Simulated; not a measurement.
## Run, SiNi2

Input file of the program:

```yaml
crystal:
  lattice:
    - [3.0650773, 5.30886978, 0.0]
    - [-3.0650773, 5.30886978, 0.0]
    - [0.0, 0.0, 3.23965935]
  atoms:
    - { symbol: Ni, position: [0.2636, 0.7364, 0.0] }
    - { symbol: Ni, position: [0.7364, 0.0, 0.0] }
    - { symbol: Ni, position: [0.0, 0.2636, 0.0] }
    - { symbol: Ni, position: [0.6062, 0.3938, 0.5] }
    - { symbol: Ni, position: [0.3938, 0.0, 0.5] }
    - { symbol: Ni, position: [0.0, 0.6062, 0.5] }
    - { symbol: Si, position: [0.33333, 0.33334, 0.0] }
    - { symbol: Si, position: [0.66667, 0.66666, 0.0] }
    - { symbol: Si, position: [0.0, 0.0, 0.5] }
  symmetry: { tolerance: 0.0003 }
kpoints:
  mp_grid: { grid: [7, 7, 10], shift: [0, 0, 0] }
  band_path:
    path:
      - [0.0, 0.0, 0.0]
      - [0.5, 0.5, 0.0]
      - [0.33333333, 0.66666667, 0.0]
      - [0.0, 0.0, 0.0]
      - [0.0, 0.0, 0.5]
      - [0.5, 0.5, 0.5]
      - [0.33333333, 0.66666667, 0.5]
      - [0.0, 0.0, 0.5]
      - [0.5, 0.5, 0.5]
      - [0.5, 0.5, 0.0]
      - [0.33333333, 0.66666667, 0.5]
    npoints: 6
magnetization:
  spin_polarized: false
scf:
  occupations: { method: fermi_dirac, width: 0.1012 }
  lower_state_search: "off"
  max_iter: 200
hamiltonian:
  pseudopotentials: { kind: paw }
  xc: r2scan
basis:
  ecutwfc: 500
  fft_grid_basis: typed
output:
  forces: true
  stress: true
  eigenvalues: true
  bader: true
  populations: true
  elf: true
  write_potential: true
  volumetric_format: npy
  dos:
    e_range: [-12, 8]
    de: 0.05
    projected: { site_lists: { Ni: [Ni], Si: [Si] } }
checkpoint:
  read: saved_state
```

The run starts from an earlier solution of this cell. 

Output (shortened):

```
Warning: the atoms were moved onto the symmetric positions of the space group found under crystal.symmetry.tolerance 3.0e-4 (fractional; no operation is sought that the atoms, as they stand in a round, miss by more than twice it, and no atom is moved by as much as it), and the run uses the moved positions.
Pseudopotentials: kind: paw
Pseudopotential: Ni, paw, valence charge 18, recommended cutoff 500 eV (meta_gga), Ni.paw
Pseudopotential: Si, paw, valence charge 4, recommended cutoff 500 eV (meta_gga), Si.paw
Functional definition: r2SCAN
  exchange = r2scan_x(k0 = k0, k1 = k1, a1 = a1)
  correlation = r2scan_c
Crystal: 9 atoms, lattice volume = 105.432 Å³
Basis set: ecut = 500 eV, 2687 PW (Γ), exchange–correlation on 180×180×96 points (64 copies of the dense FFT grid, shifted against one another)
Bands: 72, of which v1, the nominal top of the filled ones, is band 60 counted from 1 (59 counted from 0)
Symmetry: 12 space group operations
Space group: P-62m (ITA 189), of the structure as read, at distance tolerance 1.4e-3 Å
k-points: 48 of 490 (time reversal used)
Initial density: read from a saved state, or passed on in memory by an earlier SCF of this step, an earlier step, the calling program or the single point that the run made first
Functional: x = r2scan, c = r2scan; τ floored in thin density (d = 2e-4 eV/Å³)
Free energy (F): -36993.3547 eV
Harris-Foulkes:  -36993.3547 eV  (|F-HF|=7.25e-8)
Internal energy: -36993.2737 eV  (E = F + TS)
E sigma→0 (E₀):  -36993.3142 eV
Entropy (-TS):   -0.0810 eV (-8.996 meV/atom)
Fermi energy:    15.3140 eV
--- Per-component energies (eV) ---
  E_band       = -2035.8411
  E_kinetic    = 1832.4674
  E_local      = -24435.8339  (includes V_loc(G=0)·N_el)
  E_nonlocal   = 3930.9671
  E_hartree    = 10422.2954
  E_xc         = -630.0735
  E_vxc        = -856.9376  (∫ρ·V_xc dr)
  E_paw        = -11443.9651  (= ΣΔE_a)
  E_vpaw       = -3410.1079  (= ΣTr[D̂ρ^β])
  E_aug_tail   = 0.0015  (compensation charges beyond the density's cutoff)
  E_vtau       = 58.9727  (kinetic-family band-sum trace: ∫τ·v_τ [+ j·A + Jᵃ·Aᵃ] dr)
  E_ewald      = -16667.1029
  E_core_change = -2.0297  (= ΣΔE_core)
  E_smearing   = -0.0810  (= −TS)
--- Forces (eV/Å), atoms counted from 1 ---
  atom   1  Ni    -0.0443     0.0000     0.0000
  atom   2  Ni     0.0222     0.0384     0.0000
  atom   3  Ni     0.0222    -0.0384     0.0000
  atom   4  Ni     0.1011     0.0000     0.0000
  atom   5  Ni    -0.0505    -0.0875     0.0000
  atom   6  Ni    -0.0505     0.0875     0.0000
  atom   7  Si     0.0000     0.0000     0.0000
  atom   8  Si     0.0000     0.0000     0.0000
  atom   9  Si     0.0000     0.0000     0.0000
--- Stress (GPa, compression-positive) ---
      -12.1136       0.0000       0.0000
        0.0000     -12.1136       0.0000
        0.0000       0.0000     -11.7384
  P = ⅓ Tr σ = -11.9886 GPa (-119.886 kbar)
--- Löwdin populations: 9 sites ---
  site symbol       q [e]
     0     Ni     17.5580
     1     Ni     17.5580
     2     Ni     17.5580
     3     Ni     17.5140
     4     Ni     17.5140
     5     Ni     17.5140
     6     Si      4.4479
     7     Si      4.4479
     8     Si      4.5077
  spilling = 0.0115 (of n_electrons = 120.0000)
--- Bader charges: 9 sites ---
  site symbol  charge [e]  shift [e]
     0     Ni     -0.3469     0.0034
     1     Ni     -0.3469     0.0034
     2     Ni     -0.3469     0.0034
     3     Ni     -0.0128     0.0051
     4     Ni     -0.0128     0.0051
     5     Ni     -0.0128     0.0051
     6     Si      0.3379     0.0093
     7     Si      0.3378     0.0093
     8     Si      0.4034     0.0071
```

Total energies depend on the potentials used, so only differences within one code and one set of settings carry meaning.

Origin: a known structure type with other elements, at an estimated volume, so it need not be a known compound. Caveats: no spin polarisation, so a magnetic state may lie lower.

The run behind this (9 atoms in its input) took 3.4 min of wall time on one thread (processor not recorded). The program was a development build.
